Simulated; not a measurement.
**ScTe (NiAs-type structure): a workflow**

Level of theory: DFT, PBE, scalar-relativistic, no spin polarisation; plane waves to 420 eV with PAW datasets, Γ-centred 10×10×6 mesh, 0.05 eV Gaussian smearing; PAW files: the program's generated set soft_2.

The compound is reported in the structure type of the start.

Starting cell:

```yaml
crystal:
  lattice:
    - [4.36077, 0.00000, 0.00000]
    - [-2.18038, 3.77653, 0.00000]
    - [0.00000, 0.00000, 6.07784]
  atoms:
    - { symbol: Sc, position: [0.00000, 0.00000, 0.00000] }
    - { symbol: Sc, position: [0.00000, 0.00000, 0.50000] }
    - { symbol: Te, position: [0.33333, 0.66667, 0.25000] }
    - { symbol: Te, position: [0.66667, 0.33333, 0.75000] }
```

The steps in volume:

```
run  level   k-mesh                    kind  V (Å³/atom)  P (GPa)  E − E(final) (meV/atom)  gap on the mesh (eV)
  1    PBE  10×10×6  cell and atoms relaxed        25.80      0.0                      0.0                 metal
```

The final structure (symmetry read at 0.01 Å). It takes space group P6_3/mmc (No. 194, hexagonal). Conventional cell: a = 4.157 Å, b = 4.157 Å, c = 6.896 Å, α = 90.00°, β = 90.00°, γ = 120.00°. Sc (site symmetry -3m) is surrounded by 6 Te at 2.95 Å. Around Te (site symmetry -6m2) lie 6 Sc at 2.95 Å. (Neighbours are counted to 15 % beyond the shortest distance.)

At the final geometry the gap, band path included, is zero (metallic). The equation of state gives B0 = 62 GPa and B0′ = 4.2. Against the elements' standard states, run alike and uncorrected, the formation energy is -1.17 eV/atom. The runs in the table took roughly 1.4 core-minutes.

**What lies behind the numbers.**

A formal count (Sc³⁺, Te²⁻) leaves 1 electron a formula unit beyond the anions' closed shells. It goes into the bands above the anion p states, which fits the metal found.

No spin–orbit coupling, a notable omission for heavy elements.

Hardware used for the timed run behind this: 2 threads of Arm Neoverse V2. The host was shared, and the program was a development build.
